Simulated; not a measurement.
**Mg₂Zn₃S₅ and its competing phases**

Computed with an electronic-structure code, DFT PBE, scalar-relativistic, plane waves, PAW. Settings: cutoff 420 eV, Γ-centred meshes spaced at most about 0.3 Å⁻¹ (2π included), Gaussian smearing. No spin polarisation.

Energies over the elements count from the elements' standard structures at the same level, with no fitted energy shifts.

These are static total energies at zero pressure. The reference form of S is held partly by dispersion forces, which this level lacks.

The competitors are the elements and 17 reference phases of this chemical system (from databases or known types, among them Mg15Zn, Mg2Zn, Mg2Zn11, Mg3Zn, Mg5Zn, MgS, MgS2, MgS3), relaxed at the same level; some compounds that the Crystallography Open Database lists (Mg21Zn25, Mg4Zn7) aren't among them, so the margin is a lower bound.

The candidate was reached from: Mg and Zn ordered on rock salt sites.

```cif
data_structure
_symmetry_space_group_name_H-M 'R-3m:H'
_symmetry_Int_Tables_number 166
_cell_length_a 3.6497
_cell_length_b 3.6497
_cell_length_c 44.5837
_cell_angle_alpha 90.000
_cell_angle_beta 90.000
_cell_angle_gamma 120.000
_cell_volume 514.30
loop_
_atom_site_label
_atom_site_type_symbol
_atom_site_symmetry_multiplicity
_atom_site_Wyckoff_symbol
_atom_site_fract_x
_atom_site_fract_y
_atom_site_fract_z
_atom_site_occupancy
Mg1 Mg 6 c 0.33333 0.66667 0.06694 1
Zn1 Zn 3 a 0.00000 0.00000 0.00000 1
Zn2 Zn 6 c 0.66667 0.33333 0.13376 1
S1 S 6 c 0.66667 0.33333 0.03252 1
S2 S 6 c 0.00000 0.00000 0.10132 1
S3 S 3 b 0.33333 0.66667 0.16667 1
```

Problem. Is it stable, and against what?

Solution. Not stable. Its formation energy is -0.867 eV/atom. The lowest competing mixture at this composition is this:

| phase | space group | source | share of atoms | ΔE_f (eV/atom) |
| --- | --- | --- | --- | --- |
| MgS | Fm-3m (No. 225) | textbook type | 0.4000 | -1.444 |
| ZnS | F-43m (No. 216) | COD | 0.6000 | -0.822 |

The mixture lies at -1.071 eV/atom, and the candidate lies at least 0.20 eV/atom above it. The candidate matches no cell in the subsets of the Crystallography Open Database and the Materials Project at hand. A phase this far over the hull is unlikely to be made.
